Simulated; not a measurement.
Method: DFT PBE, scalar-relativistic, plane waves, PAW. All cells share a 420 eV cutoff and Γ-centred k meshes spaced about 0.3 Å⁻¹ or finer (0.25 for metals, 2π included). No spin polarisation.

All energies are static (0 K, no zero-point motion).

Compare these two cells of Si7B, each relaxed at this level.

1. Space group R-3m (No. 166), trigonal, a = 7.472 Å, c = 18.094 Å. Si on a site of symmetry m has 1 B at 2.12 Å and 3 Si at 2.36–2.42 Å; around Si on a second site of symmetry m lie 4 Si at 2.32–2.36 Å; Si on a site of symmetry 3m has 4 Si at 2.33 Å; B is surrounded by 1 B at 1.87 Å and 3 Si at 2.12 Å.

2. Space group P-4m2 (No. 115), tetragonal, a = 3.701 Å, c = 10.669 Å. Si on a site of symmetry -4m2 is surrounded by 4 Si at 2.34 Å; Si on a site of symmetry 2mm has 4 Si at 2.32–2.34 Å; Si on a second site of symmetry 2mm is surrounded by 2 B at 2.10 Å and 2 Si at 2.38 Å; Si on a third site of symmetry 2mm has 4 Si at 2.32–2.38 Å; around B lie 4 Si at 2.10 Å.

Task: Which would you expect to be lower, and how large is the difference?

Result: Cell 2 is lower, by 32 meV/atom. Cell 1 has Si and B ordered on diamond sites, space group R-3m (No. 166), 18.2 Å³/atom and no gap on its mesh; cell 2 has Si and B ordered on diamond sites, space group P-4m2 (No. 115), 18.3 Å³/atom and no gap. Counting Si atoms around B (those within 1.25 times the shortest such distance or 1.15 times the sum of covalent radii), cell 1 has B 3 and cell 2 has B 4. Cell 1 holds Si–Si bonds in all directions (shortest 2.32 Å) and B–B pairs (shortest 1.87 Å); cell 2 holds Si–Si nets (shortest 2.32 Å). Even the lower one lies +0.13 eV/atom against the reference forms of the elements (uncorrected), so neither is stable at this level. Both come from trial cells of a structure search, whose lowest cell (P-43m, 18.2 Å³/atom) lies 19 meV/atom below the lower of the two.

With atoms moved at random, cell 2 came back. Cell 1 had no clear such test and can be a saddle point. Some structure types and database cells were kept out of the candidates from the start, so a known form may be missing.

Timing: 3 of the runs behind this (PBE cell relaxation; inputs of 8 to 16 atoms) needed 11 to 51 s of wall time each, on one thread of AMD EPYC 9R45 (Zen 5). Launch command: `dft run input.yaml --threads 1 --pin off --max-ram 2560MiB --backend cpu --events-out ev --progress --plain --runs-dir out`. The hosts were shared, so the times are rough. The program was a development build.
